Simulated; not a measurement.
All numbers below come from DFT PBE, scalar-relativistic, plane waves, PAW. Cutoff 420 eV, Γ-centred meshes of about 0.25 Å⁻¹ or finer for metals and 0.3 Å⁻¹ for insulators (2π included), Gaussian smearing. No spin polarisation.

All energies are static (0 K, no zero-point motion).

Two relaxed structures of Be2SeO2:

A.

```
CELL_PARAMETERS angstrom
2.70123 0.00000 0.00000
-1.35061 2.33933 0.00000
0.00000 0.00000 12.75209
ATOMIC_POSITIONS crystal
Be 0.00000 0.00000 0.32648
Be 0.00000 0.00000 0.67353
Se 0.00000 0.00000 0.00000
O 0.33333 0.66667 0.67344
O 0.33333 0.66667 0.32656
```

B.

```
CELL_PARAMETERS angstrom
2.70095 0.00000 0.00000
-1.35048 2.33909 0.00000
0.00000 0.00000 26.01011
ATOMIC_POSITIONS crystal
Be 0.66667 0.33333 0.83528
Be 0.33333 0.66667 0.33528
Be 0.33333 0.66667 0.16472
Be 0.66667 0.33333 0.66472
Se 0.00000 0.00000 0.50000
Se 0.00000 0.00000 0.00000
O 0.33333 0.66667 0.66477
O 0.33333 0.66667 0.83523
O 0.66667 0.33333 0.16477
O 0.66667 0.33333 0.33523
```

Question: Which form is favoured at zero pressure, and by what margin per atom?

Answer: They are level within the accuracy (under 1 meV/atom apart). A has space group P-6m2 (No. 187), 16.1 Å³/atom and no gap on its mesh; B has space group P6_3/mmc (No. 194), 16.4 Å³/atom and no gap. Counting O or Se atoms around Be (for each partner element, those within 1.25 times its shortest distance or 1.15 times the sum of covalent radii, where it is the nearest in units of that sum or under 1.3), A and B both have Be 3. Both come from trial cells of a structure search, whose lowest cell (P1, 15.3 Å³/atom) lies 96 meV/atom below the lower of the two.

For metals, differences of a few meV/atom aren't resolved. Weakly bound directions are ill-defined at this level, which has no dispersion term (P-6m2, P6_3/mmc), and this can change margins and order among such cells. A magnetic state wasn't ruled out in cells without spin, among them P6_3/mmc. With atoms moved at random, A came back. B had no clear such test and can be a saddle point. Some structure types and database cells were kept out of the candidates from the start, so a known form may be missing.

Wall time of the runs, where recorded: PBE single point (2 runs, 10 atoms), 3.3 to 4.3 s each; PBE cell relaxation (3 runs, 5 to 10 atoms), 7.9 s to 8.2 min each. They ran on one thread of AMD EPYC 9R45 (Zen 5). Launch command: `dft run input.yaml --threads 1 --pin off --max-ram 2560MiB --backend cpu --events-out ev --progress --plain --runs-dir out`. Each time covers all that its run computed. The hosts were shared with other jobs. The program was a development build.
